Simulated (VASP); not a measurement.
# MgSe2 (P6_3/mmc) in VASP: further runs

Runs on MgSe2. Level: PBE. Tasks: relaxation of cell and atoms.

Program: VASP 6.6.1. These are calculated values, not measurements. Logs are shortened: lines on timing, memory, paths and dates and some standing lists are left out, and cuts for length are marked.

### Step 1. Starting point

It takes space group P6_3/mmc (No. 194, hexagonal). Conventional cell: a = 4.749 Å, b = 4.749 Å, c = 7.676 Å, α = 90.00°, β = 90.00°, γ = 120.00°. Mg (site symmetry -6m2) is surrounded by 12 Se at 3.18 to 3.54 Å. Se (site symmetry 3m) has 4 Se at 2.81 to 3.21 Å and 3 Mg at 3.18 Å as nearest neighbours.

The cell was built by a generator and needn't be a form met in nature.

### Step 2. Relaxation of cell and atoms, PBE

Input file INCAR:

```
SYSTEM = MgSe2
PREC = Normal
ENCUT = 520
EDIFF = 1E-4
ISMEAR = 0
SIGMA = 0.15
LREAL = .False.
LASPH = .True.
NELM = 60
ALGO = Fast
ISIF = 3
LWAVE = .False.
LCHARG = .False.
GGA = PE
IBRION = 2
NSW = 24
EDIFFG = -0.08
```

Input file KPOINTS:

```
regular mesh
0
Gamma
  4 4 3
  0 0 0
```

Input file POSCAR:

```
MgSe2
1.0
    4.7494021800      0.0000000000      0.0000000000
   -2.3747010900      4.1131029400      0.0000000000
    0.0000000000      0.0000000000      7.6764603900
Mg Se
2 4
Direct
    0.0000000000      0.0000000000      0.2500000000
    0.0000000000      0.0000000000      0.7500000000
    0.3333333300      0.6666666700      0.0410600000
    0.6666666700      0.3333333300      0.5410600000
    0.3333333300      0.6666666700      0.4589400000
    0.6666666700      0.3333333300      0.9589400000
```

Potentials or basis: VASP PAW PBE potentials, release 64 (Mg, Se).

On the command line:

```console
cat potpaw_PBE.64/Mg/POTCAR potpaw_PBE.64/Se/POTCAR > POTCAR
mpirun -np 1 vasp_std > vasp.out
```

OUTCAR:

```text
SYSTEM = MgSe2
   PREC = Normal
   ENCUT = 520
   EDIFF = 1E-4
   ISMEAR = 0
   LREAL = .False.
   LASPH = .True.
   NELM = 60
   ISIF = 3
   GGA = PE
   IBRION = 2
   NSW = 24
   EDIFFG = -0.08

 ion  position               nearest neighbor table
   1  0.000  0.000  0.250-   3 3.18   5 3.18   3 3.18   5 3.18   3 3.18   5 3.18
   2  0.000  0.000  0.750-   4 3.18   6 3.18   4 3.18   6 3.18   4 3.18   6 3.18
   3  0.333  0.667  0.041-   1 3.18   1 3.18   1 3.18
   4  0.667  0.333  0.541-   2 3.18   2 3.18   2 3.18
   5  0.333  0.667  0.459-   1 3.18   1 3.18   1 3.18
   6  0.667  0.333  0.959-   2 3.18   2 3.18   2 3.18

  LATTYP: Found a hexagonal cell.
 ALAT       =     4.7494021800
 C/A-ratio  =     1.6163003467

  Lattice vectors:

 A1 = (   4.7494021800,   0.0000000000,   0.0000000000)
 A2 = (  -2.3747010900,   4.1131029400,   0.0000000000)
 A3 = (   0.0000000000,   0.0000000000,   7.6764603900)

Analysis of symmetry for initial positions (statically):
=====================================================================
 Subroutine PRICEL returns:
 Original cell was already a primitive cell.

 Routine SETGRP: Setting up the symmetry group for a
 hexagonal supercell.

 Subroutine GETGRP returns: Found 24 space group operations
 (whereof 12 operations were pure point group operations)
 out of a pool of 24 trial point group operations.

The static configuration has the point symmetry D_3d.
 The point group associated with its full space group is D_6h.

Analysis of symmetry for dynamics (positions and initial velocities):
=====================================================================
 Subroutine PRICEL returns:
 Original cell was already a primitive cell.

 Routine SETGRP: Setting up the symmetry group for a
 hexagonal supercell.

 Subroutine GETGRP returns: Found 24 space group operations
 (whereof 12 operations were pure point group operations)
 out of a pool of 24 trial point group operations.

The dynamic configuration has the point symmetry D_3d.
 The point group associated with its full space group is D_6h.

 Subroutine INISYM returns: Found 24 space group operations
 (whereof 12 operations are pure point group operations),
 and found     1 'primitive' translations

[... 151 lines left out ...]
  volume of cell :      149.96
      direct lattice vectors                 reciprocal lattice vectors
     4.749402180  0.000000000  0.000000000     0.210552815  0.121562725  0.000000000
    -2.374701090  4.113102940  0.000000000     0.000000000  0.243125449  0.000000000
     0.000000000  0.000000000  7.676460390     0.000000000  0.000000000  0.130268372

 POSITION                                       TOTAL-FORCE (eV/Angst)
 -----------------------------------------------------------------------------------
      0.00000      0.00000      1.91912        -0.000000     -0.000000      0.000000
      0.00000      0.00000      5.75735        -0.000000      0.000000      0.000000
     -0.00000      2.74207      0.31520        -0.000000      0.000000     -0.012301
      2.37470      1.37103      4.15343         0.000000      0.000000     -0.012301
     -0.00000      2.74207      3.52303        -0.000000      0.000000      0.012301
      2.37470      1.37103      7.36126         0.000000      0.000000      0.012301
 -----------------------------------------------------------------------------------
    total drift:                                0.000000      0.000000     -0.000000

  FREE ENERGIE OF THE ION-ELECTRON SYSTEM (eV)
  ---------------------------------------------------
  free  energy   TOTEN  =       -17.0441396819 eV

  energy  without entropy=      -16.9931383490  energy(sigma->0) =      -17.01863902

--------------------------------------- Ionic step        2  -------------------------------------------

 number of electron      28.0000014 magnetization

 Free energy of the ion-electron system (eV)
  ---------------------------------------------------
  ext. energy  EPLUGINS =         0.00000000
  ---------------------------------------------------
  free energy    TOTEN  =       -17.15715322 eV

  energy without entropy =      -17.10869326  energy(sigma->0) =      -17.13292324

 E-fermi :   3.8858     XC(G=0):  -9.2905

 val. band max:        3.5756825517   @ k =   0.2500   0.0000   0.3333
 cond. band min:       3.8982002192   @ k =   0.2500   0.0000   0.3333
 fundamental gap:      0.3225176674
 Fermi energy:         3.8857988582

 k-point     1 :       0.0000    0.0000    0.0000
  band No.  band energies     occupation
      1     -11.2537      2.00000
      2     -10.6742      2.00000
      3      -7.5014      2.00000
      4      -6.6300      2.00000
      5      -1.5683      2.00000
      6      -0.6571      2.00000
[... 145 lines left out ...]
      5      -2.2802      2.00000
      6      -1.8597      2.00000
[... 10 lines left out ...]
     17       6.3801      0.00000
     18       6.6905      0.00000

------------------------ aborting loop because EDIFF is reached ----------------------------------------

  FORCE on cell =-STRESS in cart. coord.  units (eV):
  Direction    XX          YY          ZZ          XY          YZ          ZX
  --------------------------------------------------------------------------------------
  -------------------------------------------------------------------------------------
  Total        0.4307409      0.4307409     -0.2322620      0.0000000     -0.0000000      0.0000000
  in kB        4.9474817      4.9474817     -2.6677568      0.0000000     -0.0000000      0.0000000
  external PRESSURE =       2.4090689 kB  Pullay stress =       0.0000000 kB

 VOLUME and BASIS-vectors are now :
 -----------------------------------------------------------------------------
  energy-cutoff  :      520.00
  volume of cell :      139.49
      direct lattice vectors                 reciprocal lattice vectors
     4.616003222  0.000000000  0.000000000     0.216637630  0.125075794  0.000000000
    -2.308001611  3.997576054  0.000000000     0.000000000  0.250151588  0.000000000
     0.000000000 -0.000000000  7.559267296     0.000000000 -0.000000000  0.132287953

 POSITION                                       TOTAL-FORCE (eV/Angst)
 -----------------------------------------------------------------------------------
      2.30800      3.99758      1.88982         0.000000     -0.000000      0.000000
      4.61600     -0.00000      5.66945         0.000000      0.000000      0.000000
     -0.00000      2.66505      0.30980         0.000000     -0.000000      0.004017
      2.30800      1.33253      4.08943        -0.000000      0.000000      0.004017
     -0.00000      2.66505      3.46983         0.000000     -0.000000     -0.004017
      2.30800      1.33253      7.24947        -0.000000      0.000000     -0.004017
 -----------------------------------------------------------------------------------
    total drift:                                0.000000     -0.000000      0.000000

  FREE ENERGIE OF THE ION-ELECTRON SYSTEM (eV)
  ---------------------------------------------------
  free  energy   TOTEN  =       -17.1571532158 eV

  energy  without entropy=      -17.1086932585  energy(sigma->0) =      -17.13292324

 reached required accuracy - stopping structural energy minimisation
```

CONTCAR:

```text
MgSe2
   1.00000000000000
     4.6160032223827301    0.0000000000000000    0.0000000000000000
    -2.3080016111913650    3.9975760539214691    0.0000000000000000
     0.0000000000000000   -0.0000000000000000    7.5592672962183904
  Mg              Se
     2     4
Direct
     1.0000000000000000    1.0000000000000000    0.2500000000000000
     1.0000000000000000    0.0000000000000000    0.7500000000000000
     0.3333333300000021    0.6666666699999979    0.0409826916438755
     0.6666666699999979    0.3333333300000021    0.5409826916438756
     0.3333333300000021    0.6666666699999979    0.4590173083561245
     0.6666666699999979    0.3333333300000021    0.9590173083561244

  0.00000000E+00  0.00000000E+00  0.00000000E+00
  0.00000000E+00  0.00000000E+00  0.00000000E+00
  0.00000000E+00  0.00000000E+00  0.00000000E+00
  0.00000000E+00  0.00000000E+00  0.00000000E+00
  0.00000000E+00  0.00000000E+00  0.00000000E+00
  0.00000000E+00  0.00000000E+00  0.00000000E+00
```

Wall time 13 s (1 thread of Intel Xeon 6975P-C (Granite Rapids), shared host); peak memory 0.19 GiB.

What came out:

```yaml
Free_energy: -17.1572 eV
Relaxed_volume: 23.25 Å³/atom
Relaxed_cell: a = 4.616 Å, b = 4.616 Å, c = 7.559 Å, α = 90.00°, β = 90.00°, γ = 120.00°
Space_group_after_relaxing_to_0.05_Å: P6_3/mmc (No. 194)
Energy_gained_by_relaxing: 18.8 meV/atom
Ionic_steps: 2
Pressure_after_relaxing: 0.2 GPa
Largest_force_after_relaxing: 0.004 eV/Å
Band_gap_on_the_k_mesh: none (metal or under the smearing width)
```

Forces on the atoms (eV/Å):
```
Mg   0.000  0.000  0.000
Mg   0.000  0.000  0.000
Se   0.000  0.000  0.004
Se   0.000  0.000  0.004
Se   0.000  0.000 -0.004
Se   0.000  0.000 -0.004
```

Stress tensor (GPa, compression positive):
```
 0.49  0.00  0.00
 0.00  0.49  0.00
 0.00  0.00 -0.27
```

The path:
```
step  energy change (eV)  largest force (eV/Å)  pressure (GPa)  volume (Å³)
   1              0.0000                0.0123           -3.16       149.96
   2             -0.1130                0.0040            0.24       139.49
```

Final structure:
```
Mg Se
1.0
     4.61600    0.00000    0.00000
    -2.30800    3.99758    0.00000
     0.00000    0.00000    7.55927
Mg Se
2 4
Direct
  0.00000 0.00000 0.25000
  0.00000 0.00000 0.75000
  0.33333 0.66667 0.04098
  0.66667 0.33333 0.54098
  0.33333 0.66667 0.45902
  0.66667 0.33333 0.95902
```

Caveat: the k mesh is coarse (spacing up to 0.38 Å⁻¹), so the values aren't converged; the relaxation stopped at a loose force limit of 0.08 eV/Å, so its end isn't a converged minimum.

### Step 3. Relaxation of cell and atoms, PBE

This run uses another cell than the first one, of 25.07 Å³/atom, 1.003 times its volume.

INCAR is that of step 2.

Input file KPOINTS:

```
regular mesh
0
Gamma
  3 3 4
  0 0 0
```

Input file POSCAR:

```
MgSe2
1.0
    5.3804476800      0.0000000000      0.0000000000
    0.0000000000      5.3804476800      0.0000000000
    0.0000000000      0.0000000000      5.1960137300
Mg Se
2 4
Direct
    0.0000000000      0.0000000000      0.5000000000
    0.5000000000      0.5000000000      0.0000000000
    0.7500000000      0.7500000000      0.7500000000
    0.2500000000      0.2500000000      0.7500000000
    0.7500000000      0.2500000000      0.2500000000
    0.2500000000      0.7500000000      0.2500000000
```

Potentials or basis: VASP PAW PBE potentials, release 64 (Mg, Se).

On the command line:

```console
cat potpaw_PBE.64/Mg/POTCAR potpaw_PBE.64/Se/POTCAR > POTCAR
mpirun -np 1 vasp_std > vasp.out
```

OUTCAR:

```text
SYSTEM = MgSe2
   PREC = Normal
   ENCUT = 520
   EDIFF = 1E-4
   ISMEAR = 0
   LREAL = .False.
   LASPH = .True.
   NELM = 60
   ISIF = 3
   GGA = PE
   IBRION = 2
   NSW = 24
   EDIFFG = -0.08

 ion  position               nearest neighbor table
   1  0.000  0.000  0.500-   3 2.30   4 2.30   5 2.30   6 2.30
   2  0.500  0.500  0.000-   3 2.30   4 2.30   5 2.30   6 2.30
   3  0.750  0.750  0.750-   1 2.30   2 2.30
   4  0.250  0.250  0.750-   1 2.30   2 2.30
   5  0.750  0.250  0.250-   1 2.30   2 2.30
   6  0.250  0.750  0.250-   1 2.30   2 2.30

  LATTYP: Found a simple tetragonal cell.
 ALAT       =     5.3804476800
 C/A-ratio  =     0.9657214490

  Lattice vectors:

 A1 = (   5.3804476800,   0.0000000000,   0.0000000000)
 A2 = (   0.0000000000,   5.3804476800,   0.0000000000)
 A3 = (   0.0000000000,   0.0000000000,   5.1960137300)

[... 214 lines left out ...]

 val. band max:       -0.1835558840   @ k =   0.3333   0.3333   0.0000
 cond. band min:      -0.0523498531   @ k =   0.3333   0.0000   0.0000
 fundamental gap:      0.1312060309
 Fermi energy:        -0.1183099043

 k-point     1 :       0.0000    0.0000    0.0000
  band No.  band energies     occupation
      1     -12.1462      2.00000
      2     -11.4345      2.00000
      3     -11.4345      2.00000
      4     -11.3694      2.00000
      5      -4.0815      2.00000
      6      -2.0642      2.00000
[... 217 lines left out ...]
--------------------------------------- Ionic step        3  -------------------------------------------

 number of electron      27.9999981 magnetization

 Free energy of the ion-electron system (eV)
  ---------------------------------------------------
  ext. energy  EPLUGINS =         0.00000000
  ---------------------------------------------------
  free energy    TOTEN  =       -17.15896126 eV

  energy without entropy =      -17.05763565  energy(sigma->0) =      -17.10829845

 E-fermi :   0.0001     XC(G=0):  -7.8272

 val. band max:       -0.0704430533   @ k =   0.3333   0.3333   0.0000
 cond. band min:       0.0681116763   @ k =   0.3333   0.0000   0.0000
 fundamental gap:      0.1385547296
 Fermi energy:         0.0000729780

 k-point     1 :       0.0000    0.0000    0.0000
  band No.  band energies     occupation
      1     -12.0881      2.00000
      2     -11.3386      2.00000
      3     -11.3386      2.00000
      4     -11.2714      2.00000
      5      -4.0225      2.00000
      6      -2.0122      2.00000
[... 211 lines left out ...]
  FREE ENERGIE OF THE ION-ELECTRON SYSTEM (eV)
  ---------------------------------------------------
  free  energy   TOTEN  =       -17.1589612613 eV

  energy  without entropy=      -17.0576356455  energy(sigma->0) =      -17.10829845

 reached required accuracy - stopping structural energy minimisation
```

CONTCAR:

```text
MgSe2
   1.00000000000000
     5.8280537962906003    0.0000000000000000    0.0000000000000000
     0.0000000000000000    5.8280537962906003    0.0000000000000000
     0.0000000000000000    0.0000000000000000    5.5713570382430087
  Mg              Se
     2     4
Direct
     0.0000000000000000    0.0000000000000000    0.5000000000000000
     0.5000000000000000    0.5000000000000000    0.0000000000000000
     0.7500000000000000    0.7500000000000000    0.7500000000000000
     0.2500000000000000    0.2500000000000000    0.7500000000000000
     0.7500000000000000    0.2500000000000000    0.2500000000000000
     0.2500000000000000    0.7500000000000000    0.2500000000000000

  0.00000000E+00  0.00000000E+00  0.00000000E+00
  0.00000000E+00  0.00000000E+00  0.00000000E+00
  0.00000000E+00  0.00000000E+00  0.00000000E+00
  0.00000000E+00  0.00000000E+00  0.00000000E+00
  0.00000000E+00  0.00000000E+00  0.00000000E+00
  0.00000000E+00  0.00000000E+00  0.00000000E+00
```

It took 19 s on 1 thread of Intel Xeon 6975P-C (Granite Rapids), shared host; peak memory 0.18 GiB.

What came out:

```
Free energy                            : -17.1590 eV
Relaxed volume                         : 31.54 Å³/atom
Relaxed cell                           : a = 5.828 Å, b = 5.828 Å, c = 5.571 Å, α = 90.00°, β = 90.00°, γ = 90.00°
Space group after relaxing (to 0.05 Å) : P4_2/nnm (No. 134)
Energy gained by relaxing              : 190.3 meV/atom
Ionic steps                            : 3
Pressure after relaxing                : 0.0 GPa
Band gap on the k mesh                 : none (metal or under the smearing width)
```

Step by step:
| step | energy change (eV) | largest force (eV/Å) | pressure (GPa) | volume (Å³) |
| --- | --- | --- | --- | --- |
| 1 | 0.0000 | 0.0000 | 11.51 | 150.42 |
| 2 | -1.1351 | 0.0000 | -0.53 | 193.11 |
| 3 | -1.1416 | 0.0000 | 0.02 | 189.24 |

Final structure:
```xyz
6
Lattice="5.8281 0.0000 0.0000 0.0000 5.8281 0.0000 0.0000 0.0000 5.5714" Properties=species:S:1:pos:R:3 pbc="T T T"
Mg    0.0000    0.0000    2.7857
Mg    2.9140    2.9140    0.0000
Se    4.3710    4.3710    4.1785
Se    1.4570    1.4570    4.1785
Se    4.3710    1.4570    1.3928
Se    1.4570    4.3710    1.3928
```

Levels at points of the mesh, in eV from the Fermi level:
```csv
k point,band 10,band 11,band 12,band 13,band 14,band 15,band 16,band 17,band 18
"(0.00, 0.00, 0.00)",-1.67,-0.36,-0.36,-0.16,0.29,0.29,0.32,3.07,4.27
"(0.00, 0.00, 0.50)",-1.25,-1.17,-1.17,-0.37,-0.37,-0.13,-0.13,5.13,5.13
```

Caveat: the k mesh is coarse (spacing up to 0.39 Å⁻¹), so the values aren't converged; the volume moved by over 15 % at a fixed basis, so the end points are rough; the relaxation stopped at a loose force limit of 0.08 eV/Å, so its end isn't a converged minimum.

[end of part 1 of 2]
